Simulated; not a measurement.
A crystal relaxed with r2SCAN has space group P3m1 (No. 156) and a = 2.779 Å, c = 9.770 Å.

```tsv
atom	site	x	y	z
B	1b	0.3333	0.6667	0.0411
B	1b	0.3333	0.6667	0.4687
B	1c	0.6667	0.3333	0.2554
Xx	1c	0.6667	0.3333	0.7542
N	1b	0.3333	0.6667	0.2025
N	1b	0.3333	0.6667	0.6227
N	1c	0.6667	0.3333	0.4156
N	1c	0.6667	0.3333	0.9897
```

With r2SCAN the valence top lies at K and the conduction bottom at M, 0.58 eV higher; the smallest vertical gap, at L–M (0.50 of the way from L), is 1.56 eV. HSE06 gives an indirect gap of 1.20 eV, from K to M; the least direct gap is 2.21 eV at L. Meshes: r2SCAN 12×12×4, HSE06 6×6×2. r2SCAN's ε∞ is 8.7 along x and y, 7.6 along z.

Task: Which element is Xx?
A. Lu
B. La
C. Sc
D. Y

Result: D. Xx is Y: an ordered 8-atom cell of YB₃N₄ on the wurtzite lattice (P3m1). B has 4 N at 1.58–1.68 Å; B has 4 N at 1.50–1.69 Å; B has 4 N at 1.57–1.69 Å; Y has 4 N at 2.06–2.30 Å; N has 4 B at 1.58–1.69 Å; N has 1 B at 1.50 Å and 3 Y at 2.06 Å; N has 4 B at 1.57–1.69 Å; N has 3 B at 1.68 Å and 1 Y at 2.30 Å.

No spin polarisation. The prototype was imposed, so other structures may be more stable.

The meshes of the hybrids are coarse, so their gaps aren't converged to the digits shown.

Timing: 7 timed runs behind this (inputs of 8 atoms) took 4.5 to 99 s of wall time each (median 32 s), on 4 threads of Intel Xeon Platinum 8488C (Sapphire Rapids). For example: r2SCAN single point, 8.2 s; r2SCAN relaxation, 19 s; HSE06 single point, 45 s. Each time covers all that its run computed. The hosts were shared, so the times are rough. The program was a development build.
